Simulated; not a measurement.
Computed with DFT PBE, scalar-relativistic, plane waves, PAW. All cells share a 420 eV cutoff and Γ-centred k meshes spaced about 0.3 Å⁻¹ or finer (0.25 for metals, 2π included). No spin polarisation.

These are static total energies at zero pressure.

Two relaxed structures of Hf₂ScO₂:

A.

```xyz
5
Lattice="-1.6245 2.1950 4.9378 1.6245 -2.1950 4.9378 1.6245 2.1950 -4.9378" Properties=species:S:1:pos:R:3 pbc="T T T"
Hf    0.0000    0.0000    6.6203
Hf    0.0000    0.0000    3.2554
Sc    0.0000    0.0000    0.0000
O     1.6245    0.0000    1.5374
O     0.0000    2.1950    3.4005
```

B.

```xyz
10
Lattice="3.1893 0.0000 0.0000 -1.5946 2.7620 0.0000 0.0000 0.0000 15.7758" Properties=species:S:1:pos:R:3 pbc="T T T"
Hf    1.5946    0.9207    6.6663
Hf    1.5946    0.9207    1.2216
Hf    0.0000    1.8413   14.5541
Hf    0.0000    1.8413    9.1095
Sc    0.0000    1.8413    3.9439
Sc    1.5946    0.9207   11.8318
O     0.0000    0.0000    5.2893
O     0.0000    0.0000    2.5986
O     0.0000    0.0000   13.1771
O     0.0000    0.0000   10.4865
```

Question: Which form is favoured at zero pressure, and by what margin per atom?

Answer: B is lower, by 185 meV/atom. A has space group Immm (No. 71), 14.1 Å³/atom and no gap on its mesh; B has space group P6_3/mmc (No. 194), 13.9 Å³/atom and no gap. Counting O atoms around Hf and Sc (those within 1.25 times the shortest such distance or 1.15 times the sum of covalent radii, 1.27 where that leaves under three), A has Hf 4, Sc 4 and B has Hf 3, Sc 6. In A, Hf has 2 O at 2.20 Å, 2 O at 2.36 Å, 7 Hf at 3.15–3.36 Å and 5 Sc at 3.21–3.26 Å; around Sc lie 4 O at 2.24 Å, 10 Hf at 3.21–3.26 Å and 2 Sc at 3.25 Å; O has 2 Hf at 2.20 Å, 2 Sc at 2.24 Å and 2 Hf at 2.36 Å. In B, Hf is surrounded by 3 O at 2.30 Å, 9 Hf at 3.06–3.19 Å and 3 Sc at 3.29 Å; Sc is surrounded by 6 O at 2.28 Å, 6 Sc at 3.19 Å and 6 Hf at 3.29 Å; O is surrounded by 3 Sc at 2.28 Å, 3 Hf at 2.30 Å and 1 O at 2.69 Å. Both come from trial cells of a structure search.

Spin–orbit coupling, which can matter for Hf, is left out. In Immm an odd number of electrons in the primitive cell allows no gap without spin; a larger cell or a magnetic state could open one. Trial moments fell under 0.15 μB along the way in Immm and P6_3/mmc; another start might hold them. Cells relaxed within their symmetry can be saddle points.

Wall times, where recorded: PBE single point (2 runs, 5 to 10 atoms), 32 to 39 s each on one thread; PBE cell relaxation (2 runs, 5 to 10 atoms), 3.8 to 8.2 min each on one thread; PBE phonon run, 11 min on 3 threads. They ran on AMD EPYC 7R43 (Zen 3). Launch command of the longest: `dft run input.yaml --threads 3 --pin off --max-ram 7680MiB --backend cpu --events-out ev --progress --plain --runs-dir out`. Each time covers all that its run computed. The hosts were shared, so the times are rough. The program was a development build.
